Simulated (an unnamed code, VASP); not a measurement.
**Two plane-wave programs on Be12H2S**

```xyz
15
Lattice="4.5800 0.0000 0.0000 2.2900 3.9664 0.0000 0.0000 0.0000 15.5884" Properties=species:S:1:pos:R:3 pbc="T T T"
Be    0.0000    0.0000    1.0000
Be    2.2900    0.0000    1.0000
Be    1.1450    1.9832    1.0000
Be    3.4350    1.9832    1.0000
Be    0.0009    1.3585    2.7313
Be    2.3257    1.3010    2.7683
Be    1.1279    3.3009    2.7910
Be    3.4560    3.3371    2.8079
Be   -0.0240    0.0645    4.4366
Be    2.2648   -0.0167    4.7334
Be    1.1908    1.9074    4.4198
Be    3.3936    2.0070    4.6218
S     4.0824    2.7634    6.4600
H     0.8488    0.8814    5.3797
H     2.9870    3.4617    6.9012
```

Alike in both runs: functional LDA; k mesh 6 × 6 × 1; occupations fermi-dirac, width 0.15 eV; no spin polarisation.

The unnamed code relaxed the structure, and its values are those at the end. VASP's run is a single point on that final structure, the one shown.

```csv
,VASP,unnamed code
version,VASP 6.6.1,unnamed code
potentials or method,"VASP PAW LDA potentials, release 64 (Be, S, H)","scalar-relativistic, plane waves, PAW"
plane-wave cutoff (eV),520,420
valence electrons in the cell,32,32
```

VASP gave:

| Quantity | Value |
| --- | --- |
| rms of the force components (eV/Å) | 0.060 |

Problem. Estimate the unnamed code's values.

Solution. rms of the force components (eV/Å): 0.059.

The unnamed code warned: «xc_potential_rough_in_thin_density».

Time and hardware:

|  | unnamed code | VASP |
| --- | --- | --- |
| wall time | 7.6 min | not given |
| run on | 1 thread | 1 core |
| processor | Intel Xeon at 2.5 GHz (Skylake/Cascade Lake) | Intel Xeon 6975P-C (Granite Rapids) |
| launch command | `dft run input.yaml --threads 1 --pin off --max-ram 3072MiB --backend cpu --events-out ev --progress --plain --runs-dir out` | `mpirun -np 1 vasp_std > vasp.out` |

Each run was timed once on a shared host, so it is rough. The unnamed code's time covers its whole relaxation, of 20 steps. The unnamed code was a development build.
